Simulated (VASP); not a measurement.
# GaSb (F-43m) in VASP: notebook, part 2 of 2

VASP 6.6.1. Earlier steps stand in the parts before.

**4. Single point, PBEsol (28.58 Å³/atom)**

Contents of INCAR:

```
PREC     = Accurate       # precision mode
ENCUT    = 500            # plane-wave cutoff, eV
EDIFF    = 1E-6           # SCF threshold, eV
ISMEAR   = 0              # smearing method
SIGMA    = 0.05           # smearing width, eV
LREAL    = False          # projectors in reciprocal space
LASPH    = True           # aspherical terms in the spheres
NELM     = 120            # most SCF steps
ALGO     = Normal         # electronic algorithm
ISIF     = 2              # what is computed and relaxed
LWAVE    = False          # write WAVECAR
LCHARG   = False          # write CHGCAR
GGA      = PS             # functional
NBANDS   = 16             # bands
GGA_COMPAT= False
```

Contents of KPOINTS:

```
Automatic mesh
0
Gamma
  6 6 6
```

Contents of POSCAR:

```
GaSb
1.0
    0.0000000000      3.0573384588      3.0573384588
    3.0573384588      0.0000000000      3.0573384588
    3.0573384588      3.0573384588      0.0000000000
Ga Sb
1 1
Direct
    0.0000000000      0.0000000000      0.0000000000
    0.7500000000      0.7500000000      0.7500000000
```

Potentials or basis: VASP PAW PBE potentials, release 64 (Ga_d, Sb).

Started as:

```sh
cat potpaw_PBE.64/Ga_d/POTCAR potpaw_PBE.64/Sb/POTCAR > POTCAR
mpirun -np 1 vasp_std > vasp.out
```

OUTCAR:

```text
PREC = Accurate
   ENCUT = 500
   EDIFF = 1E-6
   ISMEAR = 0
   LREAL = False
   LASPH = True
   NELM = 120
   ISIF = 2
   GGA = PS

 ion  position               nearest neighbor table
   1  0.000  0.000  0.000-   2 2.65   2 2.65   2 2.65   2 2.65
   2  0.750  0.750  0.750-   1 2.65   1 2.65   1 2.65   1 2.65

  LATTYP: Found a face centered cubic cell.
 ALAT       =     6.1146769176

  Lattice vectors:

 A1 = (   0.0000000000,   3.0573384588,   3.0573384588)
 A2 = (   3.0573384588,   0.0000000000,   3.0573384588)
 A3 = (   3.0573384588,   3.0573384588,   0.0000000000)

Analysis of symmetry for initial positions (statically):
=====================================================================
 Subroutine PRICEL returns:
 Original cell was already a primitive cell.

 Routine SETGRP: Setting up the symmetry group for a
 face centered cubic supercell.

 Subroutine GETGRP returns: Found 24 space group operations
 (whereof 24 operations were pure point group operations)
 out of a pool of 48 trial point group operations.

The static configuration has the point symmetry T_d .

Analysis of symmetry for dynamics (positions and initial velocities):
=====================================================================
 Subroutine PRICEL returns:
 Original cell was already a primitive cell.

 Routine SETGRP: Setting up the symmetry group for a
 face centered cubic supercell.

 Subroutine GETGRP returns: Found 24 space group operations
 (whereof 24 operations were pure point group operations)
 out of a pool of 48 trial point group operations.

The dynamic configuration has the point symmetry T_d .

 Subroutine INISYM returns: Found 24 space group operations
 (whereof 24 operations are pure point group operations),
 and found     1 'primitive' translations

----------------------------------------------------------------------------------------

                                     Primitive cell

  volume of cell :      57.1558

  direct lattice vectors                    reciprocal lattice vectors
     0.000000000  3.057338459  3.057338459    -0.163540938  0.163540938  0.163540938
     3.057338459  0.000000000  3.057338459     0.163540938 -0.163540938  0.163540938
     3.057338459  3.057338459  0.000000000     0.163540938  0.163540938 -0.163540938

  length of vectors
     4.323729513  4.323729513  4.323729513     0.283261214  0.283261214  0.283261214

  position of ions in fractional coordinates (direct lattice)
     0.000000000  0.000000000  0.000000000
     0.750000000  0.750000000  0.750000000

  ion indices of the primitive-cell ions
   primitive index   ion index
                 1           1
                 2           2

----------------------------------------------------------------------------------------

 KPOINTS: Automatic mesh

Automatic generation of k-mesh.
 Grid dimensions read from file:
 generate k-points for:    6    6    6

 Generating k-lattice:

  Cartesian coordinates                     Fractional coordinates (reciprocal lattice)
    -0.027256823  0.027256823  0.027256823     0.166666667  0.000000000  0.000000000
     0.027256823 -0.027256823  0.027256823     0.000000000  0.166666667  0.000000000
     0.027256823  0.027256823 -0.027256823     0.000000000  0.000000000  0.166666667

  Length of vectors
     0.047210202  0.047210202  0.047210202

  Shift w.r.t. Gamma in fractional coordinates (k-lattice)
     0.000000000  0.000000000  0.000000000

 Subroutine IBZKPT returns following result:
 ===========================================

 Found     16 irreducible k-points:

 Following reciprocal coordinates:
            Coordinates               Weight
  0.000000  0.000000  0.000000      1.000000
  0.166667  0.000000  0.000000      8.000000
  0.333333  0.000000  0.000000      8.000000
  0.500000  0.000000  0.000000      4.000000
  0.166667  0.166667  0.000000      6.000000
  0.333333  0.166667  0.000000     24.000000
[... 8 lines left out ...]
 -0.333333  0.333333  0.166667     24.000000
 -0.333333  0.500000  0.166667     12.000000
   k-points           NKPTS =     16   k-points in BZ     NKDIM =     16   number of bands    NBANDS=     16
   number of dos      NEDOS =    301   number of ions     NIONS =      2
   total plane-waves  NPLWV =  32768
   dimension x,y,z NGX =    32 NGY =   32 NGZ =   32
   dimension x,y,z NGXF=    64 NGYF=   64 NGZF=   64
   ions per type =               1   1
   NGX,Y,Z   is equivalent  to a cutoff of  12.30, 12.30, 12.30 a.u.
   NGXF,Y,Z  is equivalent  to a cutoff of  24.61, 24.61, 24.61 a.u.
 SYSTEM =  unknown system
   PREC   = accura    normal or accurate (medium, high low for compatibility)
   ISTART =      0    job   : 0-new  1-cont  2-samecut
   ICHARG =      2    charge: 1-file 2-atom 10-const
   ISPIN  =      1    spin polarized calculation?
   LNONCOLLINEAR =      F non collinear calculations
   LSORBIT =      F    spin-orbit coupling
   LASPH  =      T    aspherical Exc in radial PAW
   ENCUT  =  500.0 eV  36.75 Ry    6.06 a.u.   7.88  7.88  7.88*2*pi/ulx,y,z
   NELM   =    120;   NELMIN=  2; NELMDL= -5     # of ELM steps
   EDIFF  = 0.1E-05   stopping-criterion for ELM
   LREAL  =      F    real-space projection
   EDIFFG = 0.1E-04   stopping-criterion for IOM
   NSW    =      0    number of steps for IOM
   IBRION =     -1    ionic relax: 0-MD 1-quasi-New 2-CG
   NFREE  =      0    steps in history (QN), initial steepest desc. (CG)
   ISIF   =      2    stress and relaxation
   ISYM   =      2    0-nonsym 1-usesym 2-fastsym
   POTIM  = 0.5000    time-step for ionic-motion
   TEBEG  =    0.0;   TEEND  =   0.0 temperature during run
   PSTRESS=    0.0 pullay stress
   NELECT =      18.0000    total number of electrons
   NUPDOWN=      -1.0000    fix difference up-down
   EMIN   =  10.00;   EMAX   =-10.00  energy-range for DOS
   EFERMI =   0.00;   METHOD = LEGACY
   ISMEAR =     0;   SIGMA  =   0.05  broadening in eV -4-tet -1-fermi 0-gaus
   EFERMI_NEDOS =   21; number of points for ismear=-14 and -15
   IALGO  =     38    algorithm
   IMIX   =      4    mixing-type and parameters
     AMIX     =   0.40;   BMIX     =  1.00
     AMIX_MAG =   1.60;   BMIX_MAG =  1.00
  volume/ion in A,a.u.               =      28.58       192.85
  Fermi-wavevector in a.u.,A,eV,Ry     =   1.113813  2.104801 16.879097  1.240579
  Thomas-Fermi vector in A             =   2.250401
   LORBIT       =      0    0 simple, 1 ext, 2 COOP (PROOUT), +10 PAW based schemes
   GGA     = PS    functional components
   LHFCALC =     F    Hartree Fock is set to
   AEXX    =    0.0000 exact exchange contribution
   IVDW    =     0    specifies the selected vdW correction
   LEPSILON=     F    determine dielectric tensor
   LRPA    =     F    only Hartree local field effects (RPA)
 non-spin polarized calculation
 Gauss-broadening in eV      SIGMA  =   0.05
  energy-cutoff  :      500.00
  volume of cell :       57.16
 maximum number of plane-waves:      1464
   NGX = 15   NGY = 15   NGZ = 15

 number of electron      17.9999985 magnetization

 Free energy of the ion-electron system (eV)
  ---------------------------------------------------
  ext. energy  EPLUGINS =         0.00000000
  ---------------------------------------------------
  free energy    TOTEN  =        -8.12198348 eV

  energy without entropy =       -8.12156738  energy(sigma->0) =       -8.12177543

 E-fermi :   4.7799     XC(G=0):  -9.2689

 val. band max:        4.7565298260   @ k =   0.0000   0.0000   0.0000
 cond. band min:       5.1032302085   @ k =   0.5000   0.0000   0.0000
 fundamental gap:      0.3467003825
 Fermi energy:         4.7799305219

 k-point     1 :       0.0000    0.0000    0.0000
  band No.  band energies     occupation
      1     -10.2519      2.00000
      2     -10.2519      2.00000
      3     -10.2519      2.00000
      4     -10.2016      2.00000
      5     -10.2016      2.00000
      6      -6.7597      2.00000
[... 8 lines left out ...]
     15      13.3551      0.00000
     16      13.3551      0.00000
[... 267 lines left out ...]
 k-point    16 :      -0.3333    0.5000    0.1667
  band No.  band energies     occupation
      1     -10.2931      2.00000
      2     -10.2328      2.00000
      3     -10.2283      2.00000
      4     -10.2096      2.00000
      5     -10.1998      2.00000
      6      -4.2553      2.00000
[... 8 lines left out ...]
     15      14.7723      0.00000
     16      16.0882      0.00000

------------------------ aborting loop because EDIFF is reached ----------------------------------------

  FORCE on cell =-STRESS in cart. coord.  units (eV):
  Direction    XX          YY          ZZ          XY          YZ          ZX
  --------------------------------------------------------------------------------------
  -------------------------------------------------------------------------------------
  Total        0.0296686      0.0296686      0.0296686     -0.0000000      0.0000000      0.0000000
  in kB        0.8316612      0.8316612      0.8316612     -0.0000000      0.0000000      0.0000000
  external PRESSURE =       0.8316612 kB  Pullay stress =       0.0000000 kB

 VOLUME and BASIS-vectors are now :
 -----------------------------------------------------------------------------
  energy-cutoff  :      500.00
  volume of cell :       57.16
      direct lattice vectors                 reciprocal lattice vectors
     0.000000000  3.057338459  3.057338459    -0.163540938  0.163540938  0.163540938
     3.057338459  0.000000000  3.057338459     0.163540938 -0.163540938  0.163540938
     3.057338459  3.057338459  0.000000000     0.163540938  0.163540938 -0.163540938

 POSITION                                       TOTAL-FORCE (eV/Angst)
 -----------------------------------------------------------------------------------
      0.00000      0.00000      0.00000         0.000000      0.000000      0.000000
      4.58601      4.58601      4.58601        -0.000000     -0.000000     -0.000000
 -----------------------------------------------------------------------------------
    total drift:                               -0.000000     -0.000000     -0.000000

  FREE ENERGIE OF THE ION-ELECTRON SYSTEM (eV)
  ---------------------------------------------------
  free  energy   TOTEN  =        -8.1219834839 eV

  energy  without entropy=       -8.1215673802  energy(sigma->0) =       -8.12177543
```

Wall time 20 s (1 thread of Intel Xeon 8481C, shared host); peak memory 0.18 GiB.

What came out:

- Free energy: -8.1220 eV
- Pressure: 0.1 GPa
- Band gap on the k mesh: zero (filled and empty bands touch)

Levels at points of the mesh, in eV from the Fermi level:
| k point | band 5 | band 6 | band 7 | band 8 | band 9 | band 10 | band 11 | band 12 | band 13 | band 14 |
| --- | --- | --- | --- | --- | --- | --- | --- | --- | --- | --- |
| (0.00, 0.00, 0.00) | -14.98 | -11.54 | -0.02 | -0.02 | -0.02 | -0.02 | 2.73 | 2.73 | 2.73 | 5.60 |
| (0.50, 0.00, 0.00) | -14.98 | -9.90 | -6.43 | -1.19 | -1.19 | 0.32 | 3.69 | 3.69 | 6.29 | 9.23 |
| (0.50, 0.50, 0.00) | -14.98 | -9.07 | -6.87 | -2.62 | -2.62 | 0.81 | 1.13 | 8.65 | 8.65 | 9.97 |

Caveat: semilocal functionals underestimate gaps, and a narrow one can read as zero; the PAW data sets were made with another functional, which shifts forces and pressure a little; spin-orbit coupling is left out, which moves the levels of the heavy elements.

**5. Single point, PBEsol (29.15 Å³/atom)**

This run uses another cell than the first one, of 29.15 Å³/atom.

Contents of INCAR:

```
PREC = Accurate ; ENCUT = 500
EDIFF = 1E-6 ; ISMEAR = 0
SIGMA = 0.05 ; LREAL = F
LASPH = T ; NELM = 120
ALGO = Normal ; ISIF = 2
LWAVE = F ; LCHARG = F
GGA = PS ; NBANDS = 16
GGA_COMPAT = F
```

KPOINTS is that of step 4.

Contents of POSCAR:

```
GaSb
1.0
    0.0000000000      3.0775863234      3.0775863234
    3.0775863234      0.0000000000      3.0775863234
    3.0775863234      3.0775863234      0.0000000000
Ga Sb
1 1
Direct
    0.0000000000      0.0000000000      0.0000000000
    0.7500000000      0.7500000000      0.7500000000
```

Potentials or basis: VASP PAW PBE potentials, release 64 (Ga_d, Sb).

Started as:

```sh
cat potpaw_PBE.64/Ga_d/POTCAR potpaw_PBE.64/Sb/POTCAR > POTCAR
mpirun -np 1 vasp_std > vasp.out
```

OUTCAR:

```text
PREC = Accurate
   ENCUT = 500
   EDIFF = 1E-6
   ISMEAR = 0
   LREAL = F
   LASPH = T
   NELM = 120
   ISIF = 2
   GGA = PS

 ion  position               nearest neighbor table
   1  0.000  0.000  0.000-   2 2.67   2 2.67   2 2.67   2 2.67
   2  0.750  0.750  0.750-   1 2.67   1 2.67   1 2.67   1 2.67

  LATTYP: Found a face centered cubic cell.
 ALAT       =     6.1551726468

  Lattice vectors:

 A1 = (   0.0000000000,   3.0775863234,   3.0775863234)
[... 479 lines left out ...]
------------------------ aborting loop because EDIFF is reached ----------------------------------------

  FORCE on cell =-STRESS in cart. coord.  units (eV):
  Direction    XX          YY          ZZ          XY          YZ          ZX
  --------------------------------------------------------------------------------------
  -------------------------------------------------------------------------------------
  Total       -0.3120292     -0.3120292     -0.3120292      0.0000000      0.0000000      0.0000000
  in kB       -8.5752167     -8.5752167     -8.5752167      0.0000000      0.0000000      0.0000000
  external PRESSURE =      -8.5752167 kB  Pullay stress =       0.0000000 kB

 VOLUME and BASIS-vectors are now :
 -----------------------------------------------------------------------------
  energy-cutoff  :      500.00
  volume of cell :       58.30
      direct lattice vectors                 reciprocal lattice vectors
     0.000000000  3.077586323  3.077586323    -0.162464980  0.162464980  0.162464980
     3.077586323  0.000000000  3.077586323     0.162464980 -0.162464980  0.162464980
     3.077586323  3.077586323  0.000000000     0.162464980  0.162464980 -0.162464980

 POSITION                                       TOTAL-FORCE (eV/Angst)
 -----------------------------------------------------------------------------------
      0.00000      0.00000      0.00000         0.000000      0.000000      0.000000
      4.61638      4.61638      4.61638        -0.000000     -0.000000     -0.000000
 -----------------------------------------------------------------------------------
    total drift:                               -0.000000     -0.000000     -0.000000

  FREE ENERGIE OF THE ION-ELECTRON SYSTEM (eV)
  ---------------------------------------------------
  free  energy   TOTEN  =        -8.1193043648 eV

  energy  without entropy=       -8.1189472669  energy(sigma->0) =       -8.11912582
```

Run time: 9.3 s. Hardware: 1 thread of Intel Xeon 8481C, shared host; peak memory 0.18 GiB.

What came out:

```yaml
Free_energy: -8.1193 eV
Pressure: -0.9 GPa
Band_gap_on_the_k_mesh: zero (filled and empty bands touch)
```

Caveat: semilocal functionals underestimate gaps, and a narrow one can read as zero; the PAW data sets were made with another functional, which shifts forces and pressure a little; spin-orbit coupling is left out, which moves the levels of the heavy elements.

**6. Overview**

| level | potentials or basis | cell | gap on the mesh (eV) | pressure (GPa) |
| --- | --- | --- | --- | --- |
| PBE+D3(BJ) | VASP PAW PBE potentials, release 64 (Ga_d, Sb_d_GW) | a = 4.326 Å, angles 60.0°, 2 atoms | 0.03 | 0.3 |
| revPBE+D4 | VASP PAW PBE potentials, release 64 (Ga_d, Sb) | a = 4.278 Å, angles 60.0°, 2 atoms | 0.35 | 1.2 |
| PBEsol | VASP PAW PBE potentials, release 64 (Ga_d, Sb) | a = 4.324 Å, angles 60.0°, 2 atoms | none | 0.1 |
| PBEsol | VASP PAW PBE potentials, release 64 (Ga_d, Sb) | a = 4.352 Å, angles 60.0°, 2 atoms | none | -0.9 |

Alike in all rows: task single point; no spin polarisation; k mesh 6 × 6 × 6; cutoff (eV) 500; smearing gaussian 0.05 eV.

Caveats: semilocal functionals underestimate gaps, and a narrow one can read as zero; spin-orbit coupling is left out, which moves the levels of the heavy elements; the PAW data sets were made with another functional, which shifts forces and pressure a little (at least some runs); the smearing spreads over this small gap (at least some runs).

Absolute energies hang on the potentials; compare differences alone.

**7. Comparison with measurements**

Step 2. A measured gap of GaSb is 0.811 eV (direct; 4.2 K; a printed reference work, data compilation); the calculated 0.03 eV misses it by -0.78 eV. Spin-orbit coupling on Ga, Sb is left out. The value is that of PBE+D3(BJ) on a finite k mesh, which can miss the band edges, without temperature or zero-point motion. Semilocal functionals fall short of measured gaps as a rule.

Step 4. Measured gap of GaSb: 0.811 eV (direct; 4.2 K; a printed reference work, data compilation). This calculation gives 0.00 eV (-0.81 eV). Spin-orbit coupling on Ga, Sb is left out. The value is that of PBEsol on a finite k mesh, which can miss the band edges, without temperature or zero-point motion. Semilocal functionals fall short of measured gaps as a rule.

Step 5. Measured gap of GaSb: 0.811 eV (direct; 4.2 K; a printed reference work, data compilation). This calculation gives 0.00 eV (-0.81 eV). Spin-orbit coupling on Ga, Sb is left out. The value is that of PBEsol on a finite k mesh, which can miss the band edges, without temperature or zero-point motion. Semilocal functionals fall short of measured gaps as a rule.

The gap in the log of VASP goes by the Fermi energy; the results here count the filled bands.